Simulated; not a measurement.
# AlGa2P3 (zincblende [001] superlattice): a band-gap study from PBEsol to G0W0 at the band limit

The study climbs from cheap functionals to G0W0 on AlGa2P3 (zincblende [001] superlattice) and then asks what each convergence step is worth.

Method: density functionals, hybrids, G0W0, plane waves, PAW.

## 1. The starting structure

The cell holds 12 atoms: 4 Ga, 6 P and 2 Al. Its edges and angles: a = 3.854 Å, b = 3.854 Å, c = 16.352 Å, α = 90.0°, β = 90.0°, γ = 90.0°. It derives from GaP. Regions: GaP, 8 atoms (4 Ga and 4 P); AlP, 4 atoms (2 Al and 2 P). The structure's axis is c.

The start is a generated structure, not a measured one.

## 2. Relaxing the structure

A relaxation at this level of theory: leftover forces would pass straight into the levels.

This step: DFT, PBEsol, plane waves, PAW; PAW set soft_1.

input.yaml reads:

```yaml
crystal:
  lattice:
    - [3.8542622876, 0.0, 0.0]
    - [0.0, 3.8542622876, 0.0]
    - [0.0, 0.0, 16.3517500344]
  atoms:
    - { symbol: Ga, position: [0.0, 0.0, 0.041671763] }
    - { symbol: P, position: [0.5, 0.0, 0.125] }
    - { symbol: Ga, position: [0.5, 0.5, 0.208328237] }
    - { symbol: P, position: [0.0, 0.5, 0.2916564741] }
    - { symbol: Ga, position: [0.0, 0.0, 0.3749847111] }
    - { symbol: P, position: [0.5, 0.0, 0.4583129482] }
    - { symbol: Ga, position: [0.5, 0.5, 0.5416411852] }
    - { symbol: P, position: [0.0, 0.5, 0.6249694222] }
    - { symbol: Al, position: [0.0, 0.0, 0.7082976593] }
    - { symbol: P, position: [0.5, 0.0, 0.7916411852] }
    - { symbol: Al, position: [0.5, 0.5, 0.8749847111] }
    - { symbol: P, position: [0.0, 0.5, 0.958328237] }
kpoints:
  mp_grid: { grid: [6, 6, 2] }
hamiltonian:
  xc: pbesol
  pseudopotentials: { kind: paw, paw: { folder: soft_1 }, xc_functional: pbe }
scf:
  occupations: { method: fermi_dirac, width: 0.02 }
relax:
  f_tol: 0.015
  max_steps: 100
  cell: {}
output:
  write_density: true
  write_potential: true
  elf: true
  volumetric_format: npy
```

Launch:

```console
$ dft run input.yaml --threads 3 --pin off --max-ram 92160MiB --backend cuda --events-out ev --progress --plain --runs-dir out --devices 1 --max-vram 13GiB
```

Numbers of over 12 decimals in the logs are rounded to 6 here.

What it wrote:

```text
Warning: at least one further symmetry operation maps every atom of the structure, as the run holds it, onto an atom to within 2.04e-5 (fractional), and is not used: no operation is sought that the atoms, as the run holds them, miss by more than 2.00e-5, twice crystal.symmetry.tolerance (1.0e-5). The run uses 4 unitary operations. The run imposes no operation that its atoms and lattice do not hold. Figures that only  [...]
GPUs: using 1 of 1 available (devices: 1).
Engine: dft, x86_64-unknown-linux-gnu
Pseudopotentials: kind: paw
Pseudopotential: Ga, paw, valence charge 13, recommended cutoff 420 eV (normal), soft_1/Ga.paw
Pseudopotential: P, paw, valence charge 5, recommended cutoff 420 eV (normal), soft_1/P.paw
Pseudopotential: Al, paw, valence charge 3, recommended cutoff 420 eV (normal), soft_1/Al.paw
Functional definition: PBEsol
  exchange = pbesol_x
  correlation = pbesol_c
device memory: the entry about to start is reckoned to put 3.7 GiB on a device that reports 52.8 GiB free (of which the cap on the GPU budget leaves the run 13.0 GiB)
GPU FFT provider: cuFFT
GPU libraries: cuBLAS 13.8.2, cuFFT 12.4.0, cuSOLVER 12.3.4
Crystal: 12 atoms, lattice volume = 242.911 Å³
Basis set: ecut = 420 eV, 4743 PW (Γ), exchange–correlation on 54×54×240 points (8 copies of the dense FFT grid, shifted against one another)
Bands: 56, of which v1, the nominal top of the filled ones, is band 44 counted from 1 (43 counted from 0)
Symmetry: 4 space group operations
Space group: Pmm2 (ITA 25), of the structure as read, at distance tolerance 6.2e-5 Å
k-points: 32 of 72
Non-local potential: Ga, projectors of the file, l = 0: 2, l = 1: 2, l = 2: 3, l = 3: 1
Non-local potential: P, projectors of the file, l = 0: 2, l = 1: 2, l = 2: 1
Non-local potential: Al, projectors of the file, l = 0: 2, l = 1: 2, l = 2: 1
PAW form: soft (Blöchl's): semilocal exchange-correlation on the pseudo side does not see the compensation charge
PAW frozen core: Ga, regenerated for the run's functional, and the local potential with it (the file was generated under x = pbe(κ = 0.804, μ = 0.219515), c = pbe(β = 0.066725))
PAW frozen core: P, regenerated for the run's functional, and the local potential with it (the file was generated under x = pbe(κ = 0.804, μ = 0.219515), c = pbe(β = 0.066725))
PAW frozen core: Al, regenerated for the run's functional, and the local potential with it (the file was generated under x = pbe(κ = 0.804, μ = 0.219515), c = pbe(β = 0.066725))
PAW one-centre angular grid: Ga, 590 points (default); XC on 64 Gauss nodes
PAW one-centre angular grid: P, 110 points (default); XC on 64 Gauss nodes
PAW one-centre angular grid: Al, 110 points (default); XC on 64 Gauss nodes
[...]
Fermi energy:    7.043637 eV
--- Per-component energies (eV) ---
  E_band       = -252.985032
  E_kinetic    = 906.756077
  E_local      = -10266.289208  (includes V_loc(G=0)·N_el)
  E_nonlocal   = -150.959943
  E_hartree    = 5796.485709
  E_xc         = -759.927134
  E_vxc        = -650.402207  (∫ρ·V_xc dr)
  E_paw        = -11983.223190  (= ΣΔE_a)
  E_vpaw       = -1685.060243  (= ΣTr[D̂ρ^β])
  E_aug_tail   = -0.000816  (compensation charges beyond the density's cutoff)
  E_ewald      = -4014.280913
  E_core_change = 3.766771  (= ΣΔE_core)
  E_smearing   = -0.000000  (= −TS)
  E_closure    = -0.000000  (closes the sum)
  Σ components = -20467.672647   (vs F -20467.672647, Δ=0.00e0)
--- Forces (eV/Å), atoms counted from 1 ---
  atom   1  Ga    -0.00000000    -0.00000000     0.00090198
  atom   2  P      0.00000000     0.00000000    -0.00054201
  atom   3  Ga     0.00000000     0.00000000    -0.00049469
  atom   4  P      0.00000000     0.00000000    -0.00000874
  atom   5  Ga    -0.00000000    -0.00000000     0.00049307
  atom   6  P     -0.00000000    -0.00000000     0.00067240
  atom   7  Ga     0.00000000     0.00000000    -0.00106191
  atom   8  P      0.00000000     0.00000000    -0.00091486
  atom   9  Al    -0.00000000    -0.00000000     0.00306256
  atom  10  P      0.00000000     0.00000000    -0.00004339
  atom  11  Al     0.00000000     0.00000000    -0.00297565
  atom  12  P     -0.00000000    -0.00000000     0.00091125
  max |Σ_I F_I| component: 6.85e-9 eV/Å
--- Stress (GPa, compression-positive) ---
       -0.037935       0.000000      -0.000000
        0.000000      -0.037893       0.000000
       -0.000000       0.000000       0.034095
  P = ⅓ Tr σ = -0.0139 GPa (-0.139 kbar)
--- Band table (eV; the first three rows and the last of 32) ---
  k-point 0: bands = [... 40 lower, 5.4558, 6.3499, 6.3499, 6.3509, 7.7403, 8.0734, 8.0986, 8.3287, ... 8 higher]
  k-point 1: bands = [... 40 lower, 5.9150, 5.9150, 6.1537, 6.1538, 7.7239, 7.9970, 8.4166, 8.4290, ... 8 higher]
  k-point 2: bands = [... 40 lower, 5.5283, 5.6262, 5.7903, 6.2553, 8.1677, 8.6709, 8.7673, 9.1424, ... 8 higher]
  k-point 31: bands = [... 40 lower, 3.5798, 3.5900, 3.6016, 3.6432, 8.1144, 8.2503, 8.4730, 8.5769, ... 8 higher]
--- Relaxed structure (2 steps of the walk, 2 accepted, 1 SCFs on fresh bases) ---
  F+E_penalty+E_count = -20467.67264692 eV   max|allowed force component| = 3.063e-3 eV/Å   (the final SCF, on the basis selected at the relaxed cell)
  cell:  # Å, volume = 242.8658 Å³
    - [3.858102, 0, -7.557036365030371e-19]
    - [0, 3.858099, 0]
    - [-3.20608096754083e-18, 0, 16.316208]
  atoms:
    - { symbol: Ga, position: [6.437151914139728e-19, 0.0, 0.042583] }
    - { symbol: P, position: [0.5, 0, 0.125643] }
    - { symbol: Ga, position: [0.5, 0.5, 0.208637] }
    - { symbol: P, position: [0, 0.5, 0.291651] }
    - { symbol: Ga, position: [-2.2535756685712837e-19, 0, 0.374666] }
    - { symbol: P, position: [0.5, 0.0, 0.457659] }
    - { symbol: Ga, position: [0.5, 0.5, 0.540721] }
    - { symbol: P, position: [-6.313108346240838e-19, 0.5, 0.624076] }
    - { symbol: Al, position: [-4.069872955636611e-19, 0.0, 0.707722] }
    - { symbol: P, position: [0.5, 0, 0.791651] }
    - { symbol: Al, position: [0.5, 0.5, 0.875581] }
    - { symbol: P, position: [6.350170988355295e-19, 0.5, 0.959227] }
[key lines of the parts left out:]
SCF converged after 6 iterations
Free energy (F): -20467.672647 eV
```

Elapsed: 18 s, on 1 × NVIDIA H100 80GB HBM3 (shared by 6 runs) with 3 threads of AMD EPYC 7R13 (Zen 3), shared host; peak memory 1 GiB.

Step by step:

```csv
step,energy less that of the first step (eV),largest force component (eV/Å),pressure (GPa),volume (Å³)
1,0.0000,0.0421,-0.02,242.91
2,-0.0019,0.0031,-0.01,242.87
3*,-0.0019,0.0031,-0.01,242.87
```

Relaxation steps marked * repeat the geometry before them on a plane-wave basis chosen anew for their cell, so energy and pressure can jump there.

Forces are held to the 4 operations that the run works with; a distortion that breaks them can't arise in this run.

```csv
cell as run,before,after,change
a (Å),3.854,3.858,+0.1 %
b (Å),3.854,3.858,+0.1 %
c (Å),16.352,16.316,-0.2 %
volume (Å³/atom),20.24,20.24,-0.0 %
```

The atoms that moved most (Å, as changes of fractional coordinates times the final cell):

```csv
atom,dx,dy,dz,length
Ga7,0.000,0.000,-0.015,0.015
Ga1,0.000,0.000,0.015,0.015
P12,0.000,0.000,0.015,0.015
P8,0.000,0.000,-0.015,0.015
P6,0.000,0.000,-0.011,0.011
P2,0.000,0.000,0.010,0.010
Al11,0.000,0.000,0.010,0.010
Al9,0.000,0.000,-0.009,0.009
```

## 3. PBEsol bands

The cheap functional maps the bands first; the places of the edges decide which points the dearer methods must see.

input.yaml reads:

```yaml
crystal:
  lattice:
    - [3.8581021369, 0.0, 0.0]
    - [0.0, 3.8580987422, 0.0]
    - [0.0, 0.0, 16.316207558]
  atoms:
    - { symbol: Ga, position: [0.0, 0.0, 0.0425828698] }
    - { symbol: P, position: [0.5, 0.0, 0.1256428805] }
    - { symbol: Ga, position: [0.5, 0.5, 0.2086368141] }
    - { symbol: P, position: [0.0, 0.5, 0.2916512552] }
    - { symbol: Ga, position: [0.0, 0.0, 0.3746657427] }
    - { symbol: P, position: [0.5, 0.0, 0.4576593711] }
    - { symbol: Ga, position: [0.5, 0.5, 0.5407205235] }
    - { symbol: P, position: [0.0, 0.5, 0.6240758724] }
    - { symbol: Al, position: [0.0, 0.0, 0.7077216143] }
    - { symbol: P, position: [0.5, 0.0, 0.791651489] }
    - { symbol: Al, position: [0.5, 0.5, 0.8755810682] }
    - { symbol: P, position: [0.0, 0.5, 0.9592270326] }
kpoints:
  mp_grid: { grid: [6, 6, 2] }
  band_path:
    path:
      - [[0.0, 0.0, 0.0], [0.0, 0.5, 0.0], [0.5, 0.5, 0.0], [0.0, 0.0, 0.0], [0.0, 0.0, 0.5], [0.0, 0.5, 0.5], [0.5, 0.5, 0.5], [0.0, 0.0, 0.5]]
      - [[0.0, 0.5, 0.0], [0.0, 0.5, 0.5]]
      - [[0.5, 0.5, 0.0], [0.5, 0.5, 0.5]]
    npoints: 10
hamiltonian:
  xc: pbesol
  pseudopotentials: { kind: paw, paw: { folder: soft_1 }, xc_functional: pbe }
scf:
  occupations: { method: fermi_dirac, width: 0.02 }
  n_extra_bands: 8
output:
  eigenvalues: true
  forces: true
  stress: true
  write_density: true
  write_potential: true
  elf: true
  volumetric_format: npy
```

What it wrote:

```text
Warning: the atoms were moved onto the symmetric positions of the space group found under crystal.symmetry.tolerance 1.0e-5 (fractional; no operation is sought that the atoms, as they stand in a round, miss by more than twice it, and no atom is moved by as much as it), and the run uses the moved positions. Before a round's move an operation carried an atom to 1.04e-5 Å from where it should land, the largest such dist [...]
[...]
GPUs: using 1 of 1 available (devices: 1).
[...]
GPU FFT provider: cuFFT
GPU libraries: cuBLAS 13.8.2, cuFFT 12.4.0, cuSOLVER 12.3.4
Crystal: 12 atoms, lattice volume = 242.866 Å³
Basis set: ecut = 420 eV, 4775 PW (Γ), exchange–correlation on 54×54×240 points (8 copies of the dense FFT grid, shifted against one another)
Bands: 52, of which v1, the nominal top of the filled ones, is band 44 counted from 1 (43 counted from 0)
Symmetry: 8 space group operations
[...]
k-points: 20 of 72
[...]
GPU buffer pool allocated for 87480 grid points (all kernels)
[...]
SCF iter   1: F=—  HF=-20468.945828 eV  |F-HF|=—  |Δ(HF+E_count)|=         —  Δρ=4.56e-2  dr2=4.45e0  ethr=3.10e-3  ⟨swp⟩=9.5  Hψ=4663  notcnv=0
[...]
SCF iter   9: F=-20467.672647 eV  HF=-20467.672647 eV  |F-HF|=6.49e-8  |Δ(HF+E_count)|=   4.51e-7  Δρ=5.11e-6  dr2=5.54e-8  ethr=1.14e-10  ⟨swp⟩=20.4  Hψ=10465  notcnv=0
SCF 1 converged in 9 iterations: F = -20467.672647 eV  dr2 = 5.54e-8
[...]
NSCF: frozen V_eff on 93 k-points
SCF converged after 9 iterations
Free energy (F): -20467.672647 eV
[...]
Internal energy: -20467.672647 eV  (E = F + TS)
E sigma→0 (E₀):  -20467.672647 eV
Fermi energy:    7.043602 eV
[...]
--- Forces (eV/Å), atoms counted from 1 ---
  atom   1  Ga    -0.00000000    -0.00000000     0.00097873
  atom   2  P     -0.00000000     0.00000000    -0.00062698
  atom   3  Ga    -0.00000000     0.00000000    -0.00049404
  atom   4  P     -0.00000000     0.00000000     0.00000000
  atom   5  Ga    -0.00000000     0.00000000     0.00049404
  atom   6  P     -0.00000000     0.00000000     0.00062698
  atom   7  Ga    -0.00000000    -0.00000000    -0.00097873
  atom   8  P     -0.00000000     0.00000000    -0.00092780
  atom   9  Al     0.00000000     0.00000000     0.00302037
  atom  10  P     -0.00000000    -0.00000000     0.00000000
  atom  11  Al     0.00000000    -0.00000000    -0.00302037
  atom  12  P     -0.00000000     0.00000000     0.00092780
  max |Σ_I F_I| component: 8.17e-16 eV/Å
--- Stress (GPa, compression-positive) ---
       -0.037906       0.000000       0.000000
        0.000000      -0.037906       0.000000
        0.000000       0.000000       0.034107
  P = ⅓ Tr σ = -0.0139 GPa (-0.139 kbar)
--- Band table (eV; the first three rows and the last of 20) ---
  k-point 0: bands = [... 40 lower, 5.4558, 6.3499, 6.3499, 6.3508, 7.7402, 8.0734, 8.0986, 8.3286, ... 4 higher]
  k-point 1: bands = [... 40 lower, 5.9150, 5.9150, 6.1537, 6.1537, 7.7238, 7.9970, 8.4166, 8.4290, ... 4 higher]
  k-point 2: bands = [... 40 lower, 5.5282, 5.6262, 5.7903, 6.2553, 8.1677, 8.6709, 8.7673, 9.1424, ... 4 higher]
  k-point 19: bands = [... 40 lower, 3.5798, 3.5899, 3.6015, 3.6432, 8.1144, 8.2503, 8.4730, 8.5768, ... 4 higher]
```

Elapsed: 9.4 s, on 1 × NVIDIA H100 80GB HBM3 (shared by 6 runs) with 3 threads; peak memory 1 GiB.

Reading the cycles: dr2 is the Hartree energy of the density residual (eV), the measure of convergence; HF is the Harris–Foulkes estimate of the energy, which meets the free energy F at convergence.

Numbers from this step:

```
pressure             : -0.01390 GPa
filled bands         : 44
gap                  : 1.373 eV
valence top at       : Γ
conduction bottom at : Z
least direct gap     : 1.389 eV
```

The gap is indirect, with the least direct gap 0.016 eV higher.

Electronic bands along the path, in eV, zero at the top of the highest nominally filled band:

```csv
point,band 41,band 42,band 43,band 44,band 45,band 46,band 47,band 48
Γ,-0.90,0.00,0.00,0.00,1.39,1.72,1.75,1.98
halfway,-0.81,-0.71,-0.68,-0.24,2.07,2.35,2.50,2.63
X,-1.07,-1.07,-1.04,-1.04,2.24,2.28,2.61,2.61
halfway,-1.84,-1.83,-1.82,-1.82,2.54,2.58,2.72,2.81
M,-2.53,-2.53,-2.52,-2.52,1.42,1.46,1.90,1.90
halfway,-1.58,-1.58,-1.05,-1.04,2.28,3.21,3.39,3.63
Γ,-0.90,0.00,0.00,0.00,1.39,1.72,1.75,1.98
halfway,-0.64,-0.23,-0.07,-0.07,1.38,1.67,1.85,2.07
Z,-0.44,-0.44,-0.20,-0.20,1.37,1.65,2.07,2.08
halfway,-0.82,-0.73,-0.51,-0.34,2.17,2.31,2.49,2.63
R,-1.03,-1.03,-1.01,-1.01,1.89,1.91,2.98,3.00
halfway,-2.04,-2.04,-1.82,-1.82,2.30,2.31,2.53,2.55
A,-2.77,-2.76,-2.75,-2.71,1.76,1.90,2.12,2.23
halfway,-1.38,-1.34,-1.10,-1.10,2.80,2.84,3.26,3.28
Z,-0.44,-0.44,-0.20,-0.20,1.37,1.65,2.07,2.08
jump to X,-1.07,-1.07,-1.04,-1.04,2.24,2.28,2.61,2.61
halfway,-1.08,-1.08,-1.03,-1.03,2.02,2.05,2.83,2.85
R,-1.03,-1.03,-1.01,-1.01,1.89,1.91,2.98,3.00
jump to M,-2.53,-2.53,-2.52,-2.52,1.42,1.46,1.90,1.90
halfway,-2.60,-2.60,-2.59,-2.59,1.54,1.60,2.04,2.04
A,-2.77,-2.76,-2.75,-2.71,1.76,1.90,2.12,2.23
```

Electrostatic potential energy in the ca plane at fractional y = 0.000, with atoms of Ga and P and Al within 0.2 Å of it. With pseudopotentials it is smooth inside the atoms' cores, unlike the true potential.

Ten even steps from '0' (-42 eV) to '9' (22 eV), each cell a mean:
```
79986778888877689976788888876568657788888876
66766777888887667667777888877655567778888877
76666556788887776665567788887766665567888887
77762004778888877751015788888777630036788888
87750002678888887630004778888887610005788888
87751002678888887730004778888877620016788888
77764235778888777763246788887777753257788887
66666677788887766666677888887655666677888877
68976778888887679866778888877556557788888876
89996778888877699976788888876579757788888876
```
Columns run along c (16.3 Å; values clipped at the 3rd and 97th percentile), rows up along a (3.9 Å). Atoms in or near the plane, at fractional coordinates: Ga at (0.04, 0.00), P at (0.13, 0.50), Ga at (0.37, 0.00), P at (0.46, 0.50), Al at (0.71, 0.00), P at (0.79, 0.50).

ELF in the ca plane at fractional y = 0.000, with atoms of Ga and P and Al within 0.2 Å of it. It is the smooth field of the valence electrons, not physical close to the nuclei.

Ten even steps from '0' (0.01) to '9' (0.93), each cell a mean:
```
10012321000012210023310000023100155310000022
22235763100002221246753100012213899752100012
22479976420001123589876310001137999875310001
13798447741000024897357620000137996367620000
03684006851000014771028731000036860048731000
13786116751000015884037630000037872058630000
13689867630000124799777510000137998777410000
22358875310001222368864200001226999864200012
21023542000012210124531000013201587531000022
10012210000012201012210000023103023200000122
```
Columns run along c (16.3 Å), rows up along a (3.9 Å). Atoms in or near the plane, at fractional coordinates: Ga at (0.04, 0.00), P at (0.13, 0.50), Ga at (0.37, 0.00), P at (0.46, 0.50), Al at (0.71, 0.00), P at (0.79, 0.50).

## 4. PBEsol+SOC

Spin-orbit coupling can split or shift the edges; a non-collinear run measures by how much.

This step: DFT, PBEsol with spin-orbit coupling, plane waves, PAW; PAW set soft_1.

input.yaml: that of step 3 with these lines changed.

```diff
@@ -22,12 +22,18 @@
     path:
-      - [[0.0, 0.0, 0.0], [0.0, 0.5, 0.0], [0.5, 0.5, 0.0], [0.0, 0.0, 0.0], [0.0, 0.0, 0.5], [0.0, 0.5, 0.5], [0.5, 0.5, 0.5], [0.0, 0.0, 0.5]]
-      - [[0.0, 0.5, 0.0], [0.0, 0.5, 0.5]]
-      - [[0.5, 0.5, 0.0], [0.5, 0.5, 0.5]]
-    npoints: 10
+      - [0.0, 0.0, 0.0]
+      - [0.0, 0.5, 0.0]
+      - [0.5, 0.5, 0.0]
+      - [0.0, 0.0, 0.5]
+      - [0.0, 0.5, 0.5]
+      - [0.5, 0.5, 0.5]
+    npoints: 1
 hamiltonian:
   xc: pbesol
-  pseudopotentials: { kind: paw, paw: { folder: soft_1 }, xc_functional: pbe }
+  pseudopotentials: { kind: paw_fr, paw: { folder: soft_1 }, xc_functional: pbe }
 scf:
-  occupations: { method: fermi_dirac, width: 0.02 }
-  n_extra_bands: 8
+  occupations: { method: fixed }
+  n_extra_bands: 16
+magnetization:
+  noncollinear: true
+  spin_orbit: true
 output:
@@ -36,5 +42 @@
   stress: true
-  write_density: true
-  write_potential: true
-  elf: true
-  volumetric_format: npy
```

What it wrote:

```text
[...]
GPUs: using 1 of 1 available (devices: 1).
[...]
non-collinear run that drives no moment, with spin-orbit: no starting moment large enough to seed its density (crystal.atoms[].spin), no starting occupations that ask for one, no magnetisation constraint and no magnetic field, so the semilocal B_xc is pinned to zero
[...]
k-point 0: bands = [... 84 lower, 6.3751, 6.3751, 6.3761, 6.3761, 7.7400, 7.7400, 8.0733, 8.0733, ... 12 higher]
  k-point 1: bands = [... 84 lower, 6.1341, 6.1341, 6.1754, 6.1754, 7.7236, 7.7236, 7.9969, 7.9969, ... 12 higher]
  k-point 2: bands = [... 84 lower, 5.7842, 5.7946, 6.2548, 6.2576, 8.1673, 8.1677, 8.6701, 8.6711, ... 12 higher]
  k-point 19: bands = [... 84 lower, 3.6051, 3.6051, 3.6438, 3.6438, 8.1136, 8.1136, 8.2499, 8.2499, ... 12 higher]
[key lines of the parts left out:]
SCF converged after 10 iterations
Magnetization: |M| = 0.0000 μB,  M = (+0.0000, +0.0000, +0.0000) μB
Free energy (F): -20467.999045 eV
Fermi energy:    6.376106 eV
P = ⅓ Tr σ = -0.0247 GPa (-0.247 kbar)
```

Elapsed: 12 s, on 1 × NVIDIA H100 80GB HBM3 (shared by 6 runs) with 3 threads; peak memory 1.1 GiB; 23 s of CPU time.

This step gave:

| Item | Value |
| --- | --- |
| pressure | -0.02467 GPa |
| gap | 1.348 eV |
| valence top at | Γ |
| conduction bottom at | Z |
| least direct gap | 1.364 eV |

The gap stands −0.03 eV against PBEsol.

(Part 1 of 2 ends here.)

[Paths, hosts, dates, memory and timing lines, banners, echoed tables and standing remarks are left out of the program output.]

[Logs are printed without paths, hosts, clocks, repeated set-up lines and the standing remarks that a program may print on its own settings, such as how far it seeks lower states.]

[Runs of the session that timed out or met a known fault of the program may be left out.]

[Cells called generated may have been cut or substituted from an entry of the Crystallography Open Database or the Materials Project.]

[Hosts, paths, dates, database ids (printed as entryN), source tags and the programs' standing remarks are cut or masked in the printed files.]
